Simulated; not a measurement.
## Energy ranking of LaB6 structures

Computed with DFT PBE, scalar-relativistic, plane waves, PAW. Settings: cutoff 420 eV, Γ-centred meshes spaced at most about 0.3 Å⁻¹, and about 0.25 Å⁻¹ or finer for metals (2π included), Gaussian smearing. No spin polarisation.

Formation energies are uncorrected and refer to the elements' standard structures at the same level.

All energies are static (0 K, no zero-point motion). Larger cells and other orderings weren't all tried, so the list isn't exhaustive.

Invented guesses and database cells were relaxed alike, and ends that match in structure were merged. ΔE counts from the first row. Coordination counts B atoms around La (those within 1.25 times the shortest such distance or 1.15 times the sum of covalent radii, 1.27 where that leaves under three). The ends were matched against large subsets of the Crystallography Open Database and the Materials Project, so a missing match doesn't prove that a structure is unreported.

```
#                         reached from  type and space group  atoms  Å³/atom  coordination  ΔE (meV/atom)  gap on mesh (eV)  in databases
1           a cell as deposited in COD       Pm-3m (No. 221)      7     10.2         La 24              0              0.00           COD
2  a cell proposed by chemical analogy       Im-3m (No. 229)      7      9.6         La 24            458              0.00      no match
3                          random cell         Cmmm (No. 65)      7     11.0         La 20            614              0.00      no match
```

The lowest: Space group Pm-3m (No. 221), cubic, a = 4.155 Å. La has 24 B at 3.05 Å; B has 1 B at 1.66 Å, 4 B at 1.76 Å, 1 B at 2.49 Å and 4 La at 3.05 Å. Its energy over the elements is −0.56 eV/atom. It is a structure that the Crystallography Open Database (COD) lists.

```cif
data_structure
_symmetry_space_group_name_H-M 'P 1'
_symmetry_Int_Tables_number 1
_cell_length_a 4.1549
_cell_length_b 4.1549
_cell_length_c 4.1549
_cell_angle_alpha 90.000
_cell_angle_beta 90.000
_cell_angle_gamma 90.000
_cell_volume 71.73
loop_
_atom_site_label
_atom_site_type_symbol
_atom_site_fract_x
_atom_site_fract_y
_atom_site_fract_z
_atom_site_occupancy
La1 La 0.50000 0.50000 0.50000 1
B1 B 0.69983 0.00000 0.00000 1
B2 B 0.30017 0.00000 0.00000 1
B3 B 0.00000 0.00000 0.69983 1
B4 B 0.00000 0.00000 0.30017 1
B5 B 0.00000 0.30017 0.00000 1
B6 B 0.00000 0.69983 0.00000 1
```

The second: Space group Im-3m (No. 229), cubic, a = 5.126 Å. La is surrounded by 24 B at 2.87 Å; around B lie 4 B at 1.81 Å, 2 B at 2.56 Å and 4 La at 2.87 Å. Counting B atoms around La, the first and the second both have La 24. The first and the second both hold B–B bonds in all directions. Cells relaxed within their symmetry can be saddle points. Some types were kept out of the candidates beforehand, so the set may lack a known form.
